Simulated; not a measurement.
The elements of this relaxed trial crystal are hidden behind letters.

```
lattice vectors (Å)
   4.7649   -2.4470    0.0000
   4.7649    2.4470    0.0000
  -1.7174    0.0000    4.6372
fractional positions
X 0.6932 0.7052 0.2056
X 0.2948 0.3068 0.7944
Z 0.3749 0.9381 0.8850
Z 0.5337 0.0943 0.4695
Z 0.0619 0.6251 0.1150
Z 0.9057 0.4663 0.5305
Z 0.6360 0.3640 0.0000
```

Computed with DFT PBE, scalar-relativistic, plane waves, PAW. The final run on the 7-atom cell used 420 eV, a Γ-centred 6×6×6 mesh, 0.02 eV smearing and no spin polarisation.

* Space group: C2 (No. 5)
* Conventional cell: a = 9.530 Å, b = 4.894 Å, c = 4.945 Å, β = 110.3°
* Volume per atom: 15.45 Å³
* Density: 4.97 g/cm³
* Energy over the elements: −1.088 eV/atom
* Gap on the 6×6×6 mesh of the 7-atom cell: 1.10 eV

Energies are uncorrected and count from the elements' standard states at the same level.

**Question.** X is a p-block element of period 5 and Z is a p-block element of period 2. Which elements are they?

**Answer.** X = Sb, Z = O, so the formula is Sb2O5. Density times volume gives a mean mass of 4.97 × 15.45/1.6605 = 46.2 u per atom, and this set has 46.2 u. Sb is surrounded by 5 O at 1.93–2.01 Å; O on a site of symmetry 1 has 2 Sb at 1.93–2.01 Å; around O on a second site of symmetry 1 lie 2 Sb at 1.93–1.99 Å; 1 more site not described. Other sets within the hints have nearly the same mass, so mass alone doesn't settle it; this one was computed.

Spin–orbit coupling, which can matter for Sb, is left out. Kohn–Sham gaps at this level usually fall short of measured ones. The missing spin–orbit coupling can work the other way here. This cell was reached by moving the atoms of another relaxed cell at random and relaxing again, last within the group found; it had no such test of its own.

Wall times with 7 atoms in the input, where recorded: PBE single point, 11 s; PBE cell relaxation, 2.6 min. They ran on one thread of Arm Neoverse V1. Launch command: `dft run input.yaml --threads 1 --pin off --max-ram 2560MiB --backend cpu --events-out ev --progress --plain --runs-dir out`. The times give a sense of scale, and aren't a controlled comparison. The hosts were shared with other jobs. The program was a development build.
